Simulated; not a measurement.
# SrIr2 (MgCu2 type): a single-point run

Wanted: a converged single-point run for SrIr2 (MgCu2 type), and a check of what comes out. The structure is shown as the input types it.

Computed with an electronic-structure code (DFT r2SCAN, scalar-relativistic, plane waves, PAW, unless a step's input says otherwise).

2 further runs of the same task are left out: 1 for a known fault of the program, 1 set aside as unsound or not needed. Runs told in other sessions of the task aren't counted.

**1. The starting structure**

It takes space group Fd-3m (No. 227, cubic). Conventional cell: a = 7.694 Å, b = 7.694 Å, c = 7.694 Å, α = 90.00°, β = 90.00°, γ = 90.00°. Sr (site symmetry -43m) is surrounded by 12 Ir at 3.19 Å and 4 Sr at 3.33 Å. Ir (site symmetry -3m) has 6 Ir at 2.72 Å and 6 Sr at 3.19 Å in its first shell of neighbours.

As a file:

```
Sr Ir
1.0
     0.00000    3.84679    3.84679
     3.84679    0.00000    3.84679
     3.84679    3.84679    0.00000
Sr Ir
2 4
Direct
  0.75000 0.75000 0.75000
  0.50000 0.50000 0.50000
  0.12500 0.12500 0.12500
  0.62500 0.12500 0.12500
  0.12500 0.62500 0.12500
  0.12500 0.12500 0.62500
```

**2. Running it**

input.yaml

```yaml
crystal:
  lattice:
    - [0.0, 3.8467872823, 3.8467872823]
    - [3.8467872823, 0.0, 3.8467872823]
    - [3.8467872823, 3.8467872823, 0.0]
  atoms:
    - { symbol: Sr, position: [0.75, 0.75, 0.75] }
    - { symbol: Sr, position: [0.5, 0.5, 0.5] }
    - { symbol: Ir, position: [0.125, 0.125, 0.125] }
    - { symbol: Ir, position: [0.625, 0.125, 0.125] }
    - { symbol: Ir, position: [0.125, 0.625, 0.125] }
    - { symbol: Ir, position: [0.125, 0.125, 0.625] }
basis:
  ecutwfc: 500
  ecutrho_ratio: 4
kpoints:
  mp_grid: { grid: [6, 6, 6] }
hamiltonian:
  xc: r2scan
scf:
  occupations: { method: gaussian, width: 0.05 }
  convergence: { dr2_threshold: 1.0e-20 }
  max_iter: 50
output:
  forces: true
  stress: true
```

Command:

```sh
$ dft run input.yaml --threads 4 --pin off --max-ram 7168MiB --backend cpu --events-out ev --progress --plain --runs-dir out
```

**Question.** How will this run end, and is anything wrong with its input?

The program finished normally. That alone doesn't make the input a sound one.

In the input, scf.convergence.dr2_threshold is 1.0e-20. The risk: threshold needlessly tight. Once met, so tight a threshold does no harm; it costs cycles.

The test: delete scf.convergence.dr2_threshold (the default then holds).

Of two timed runs behind this (inputs of 6 atoms), the shorter took 2.4 s of wall time and the longer 3.4 s, on 4 threads of Intel Xeon Platinum 8488C (Sapphire Rapids). For example: r2SCAN single point, 2.4 s. The hosts were shared, so the times are rough. The program was a development build.
